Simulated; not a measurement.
The calculation used DFT PBE, scalar-relativistic, plane waves, PAW. Each cell gets a short relaxation within its symmetry: 420 eV, a coarse mesh through Γ, smearing of 0.2 eV, at most 16 steps to 0.08 eV/Å and 0.8 GPa. No spin polarisation. Energies are free energies per atom, good to about 0.1 eV/atom between metallic cells, end volumes are rough, and groups of ends are read at 0.1 Å.

Two unrelaxed guesses for Mg₇Te:

A.

```
CELL_PARAMETERS angstrom
5.93000 0.00000 0.00000
-2.96500 5.13553 0.00000
0.00000 0.00000 4.81000
ATOMIC_POSITIONS crystal
Mg 0.50000 0.00000 0.00000
Mg 0.66660 0.83330 0.50000
Mg 0.66667 0.33333 0.50000
Mg 0.00000 0.50000 0.00000
Mg 0.16670 0.83330 0.50000
Mg 0.16670 0.33340 0.50000
Mg 0.50000 0.50000 0.00000
Te 0.00000 0.00000 0.00000
```

B.

```
CELL_PARAMETERS angstrom
0.00000 4.38825 4.38825
4.38825 0.00000 4.38825
4.38825 4.38825 0.00000
ATOMIC_POSITIONS crystal
Mg 0.01766 0.48234 0.48234
Mg 0.48234 0.01766 0.01766
Mg 0.48234 0.01766 0.48234
Mg 0.01766 0.48234 0.01766
Mg 0.48234 0.48234 0.01766
Mg 0.01766 0.01766 0.48234
Mg 0.00000 0.00000 0.00000
Te 0.75000 0.75000 0.75000
```

**Question.** Does the order of the two change on relaxation?

**Answer.** As given, A is lower by 0.61 eV/atom. Relaxed, A is lower by 0.23 eV/atom, so the order holds. A goes from P-6m2 at 18.3 Å³/atom to P-6m2 at 23.9 Å³/atom and gains 0.23 eV/atom. B goes from F-43m at 21.1 Å³/atom to F-43m at 30.2 Å³/atom and gains 0.61 eV/atom. The closest pair in A goes from Mg–Te and Mg–Mg at 2.95 Å to Mg–Mg at 3.12 Å. The closest pair in B goes from Mg–Te at 2.35 Å to Mg–Te at 2.82 Å. At the end: counting Mg atoms around Te (those within 1.25 times the shortest such distance or 1.15 times the sum of covalent radii), A has Te 12 and B has Te 6.

These runs have no spin–orbit coupling, which can matter for Te.

Run times: of two of the runs behind this (PBE cell relaxation; inputs of 8 atoms), the shorter needed 11 s of wall time and the longer 24 s, on one thread of Intel Xeon 6975P-C (Granite Rapids). Launch command: `dft run input.yaml --threads 1 --pin off --max-ram 2560MiB --backend cpu --events-out ev --progress --plain --runs-dir out`. The hosts were shared with other jobs. The program was a development build.
